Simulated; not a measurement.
## (110) slab of diamond Si, 9.6 Å thick as cut, ended by OH

PAW, plane waves, no spin–orbit coupling unless named; atoms relaxed with PBEsol, the curve by HSE06. The curve holds the local part of the PAW potentials, so its shape inside matter depends on the files.

```xyz
20
Lattice="2.7164 -2.7164 0.0000 0.0000 0.0000 5.4328 -17.7511 -17.7511 0.0000" Properties=species:S:1:pos:R:3 pbc="T T T"
Si  -10.9124  -10.9161    0.0155
Si   -5.4099   -5.4551    0.0264
Si   -9.5481   -9.5519    1.3600
Si   -8.1932   -8.1942    0.0031
Si   -9.6146  -15.0083    1.3362
Si   -6.8287   -6.8301    1.3475
Si   -8.1894  -10.9094    2.7170
Si   -6.8353   -9.5528    4.0789
Si  -10.9729  -13.6502    2.7291
Si   -5.4690   -8.1869    2.7395
Si   -9.5556  -12.2755    4.0562
Si   -4.0511   -6.8128    4.0665
O    -4.4645   -4.6105    1.1364
O   -10.5583  -15.8546    0.2259
O   -11.9205  -14.4993    3.8341
O    -3.1016   -5.9659    2.9615
H    -2.2568   -6.7485    1.7948
H   -12.7644  -13.7171    5.0018
H   -11.4118  -15.0798    4.4905
H    -3.6093   -5.3861    2.3042
```

Planar mean of the electrostatic potential energy along the normal, from the vacuum level:

(z (Å), v (eV)): (0.00, 0.00), (0.28, 0.00), (0.70, 0.00), (0.98, 0.00), (1.39, 0.00), (1.67, 0.00), (2.09, 0.00), (2.37, 0.00), (2.65, 0.00), (3.07, 0.00), (3.35, 0.00), (3.77, 0.00), (4.04, -0.01), (4.32, -0.01), (4.74, -0.04), (5.02, -0.12), (5.44, -0.59), (5.72, -1.72), (6.14, -8.09), (6.42, -11.11), (6.69, -9.85), (7.11, -9.65), (7.39, -13.08), (7.81, -14.45), (8.09, -11.63), (8.37, -7.68), (8.79, -6.06), (9.07, -8.76), (9.48, -13.97), (9.76, -14.38), (10.18, -9.80), (10.46, -6.53), (10.74, -6.27), (11.16, -11.11), (11.44, -14.10), (11.85, -13.15), (12.13, -9.49), (12.55, -6.12), (12.83, -7.77), (13.11, -11.61), (13.53, -14.58), (13.81, -12.75), (14.23, -7.22), (14.50, -6.05), (14.78, -8.01), (15.20, -13.48), (15.48, -14.56), (15.90, -10.63), (16.18, -6.93), (16.60, -6.43), (16.88, -9.76), (17.15, -13.45), (17.57, -14.22), (17.85, -11.24), (18.27, -9.09), (18.55, -10.88), (18.83, -10.03), (19.25, -3.23), (19.53, -0.93), (19.94, -0.20), (20.22, -0.07), (20.64, -0.01), (20.92, 0.00), (21.20, 0.00), (21.62, 0.00), (21.90, 0.00), (22.31, 0.00), (22.59, 0.00), (22.87, 0.00), (23.29, 0.00), (23.57, 0.00), (23.99, 0.00), (24.27, 0.00), (24.69, 0.00), (24.96, 0.00)

(1) How far below the vacuum level do the top filled and the lowest empty level lie, by each functional?

## Answers

(1) PBEsol: 5.38 and 4.60 eV (gap 0.78 eV, a 6×4×1 mesh); HSE06: 5.89 and 4.33 eV (gap 1.55 eV, a 4×3×1 mesh). Either level can be a surface state and not a band edge of the crystal.

The OH layer saturates the dangling bonds of the surface Si atoms, which is consistent with the open gap in both functionals. The HSE06 gap of 1.55 eV exceeds that of bulk silicon, probably because the thin film confines the carriers. The PBEsol gap of 0.78 eV lies below the bulk experimental value despite this confinement, as expected of a semilocal functional, whose Kohn–Sham gap lacks the derivative discontinuity. From PBEsol to HSE06 the filled level moves down by more than the empty one moves up, so the ionization energy is more sensitive to the functional than the electron affinity.

The O–H bonds lie almost parallel to the surface, linked in hydrogen-bonded chains, and so contribute little dipole along the normal. The polar Si–O bonds, with their negative end outward, should therefore dominate the termination dipole and deepen the levels relative to vacuum. Another orientation of the hydroxyl groups could shift both levels, so these values belong to this ordered arrangement rather than to hydroxylated Si(110) in general.

Run times: 4 timed runs behind this (inputs of 2 to 20 atoms) needed 2.1 to 54 s of wall time each, on one NVIDIA GB300 GPU, with 8 threads of Arm Neoverse V2. For example: PBEsol single point (2 atoms), 2.1 s; HSE06 single point (2 runs, 2 to 20 atoms), 14 to 54 s each. The times give a sense of scale, and aren't a controlled comparison. The hosts were shared, and the program was a development build.
